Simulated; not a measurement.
# Trial structure types under relaxation

The calculation used DFT r2SCAN, scalar-relativistic, plane waves, PAW. Settings: cutoff 500 eV, Γ-centred meshes no coarser than 0.19 Å⁻¹ for metals and 0.3 Å⁻¹ for insulators (2π included), Gaussian smearing.

Each formula is placed on the named type at a guessed volume, then cell and atoms relax at zero pressure without lowering the symmetry. Keeping the type says nothing about stability against other structures or lower symmetry. Neighbours of unlike kind (in an element, all neighbours) are counted within 25 % of the shortest distance of their pair. The atoms listed around a site end at a clear gap in distance instead, so their number can differ.

**Question.** P on the samarium (9R) type (R-3m, No. 166): does the type hold?

**Answer.** No. It keeps the space group, but the neighbours change from P 12 P to P 6 P, with a = 3.336 Å, c = 14.032 Å. Around P on Wyckoff site a (1 atom of the primitive cell) lie 6 P at 2.40 Å; P on Wyckoff site c (2 atoms of the primitive cell) is coordinated by 3 P at 2.40 Å and 3 P at 2.65 Å.

**Question.** NbH2 on the 2H molybdenite type (P6_3/mmc, No. 194), with Nb for Mo, H for S: does the type hold?

**Answer.** No. It keeps the space group, but the neighbours change from Nb 6 H; H 3 Nb to Nb 8 H; H 4 Nb, with a = 3.125 Å, c = 5.602 Å. Nb has 8 H at 1.92–2.01 Å; around H lie 1 H at 1.76 Å, 4 Nb at 1.92–2.01 Å and 3 H at 2.08 Å.

**Question.** Si3Sn on the Na3As type (P6_3/mmc, No. 194), with Sn for As, Si for Na: does the type hold?

**Answer.** Yes: a = 4.732 Å, c = 8.244 Å. Around Si on Wyckoff site b (2 atoms of the primitive cell) lie 3 Sn at 2.73 Å and 6 Si at 3.02 Å; around Si on Wyckoff site f (4 atoms of the primitive cell) lie 1 Si at 2.55 Å, 4 Sn at 2.85–3.02 Å and 6 Si at 3.02–3.15 Å; Sn has 5 Si at 2.73–2.85 Å and 6 Si at 3.02 Å.

Timing: 3 timed runs behind this (r2SCAN cell relaxation; inputs of 3 to 8 atoms) took 62 s to 4.7 min of wall time each, on one thread of Arm Neoverse V1 or Arm Neoverse V2 (where recorded). Launch command of the longest: `dft run input.yaml --threads 1 --pin off --max-ram 2560MiB --backend cpu --events-out ev --progress --plain --runs-dir out`. Some hosts were shared with other jobs. The program was a development build.
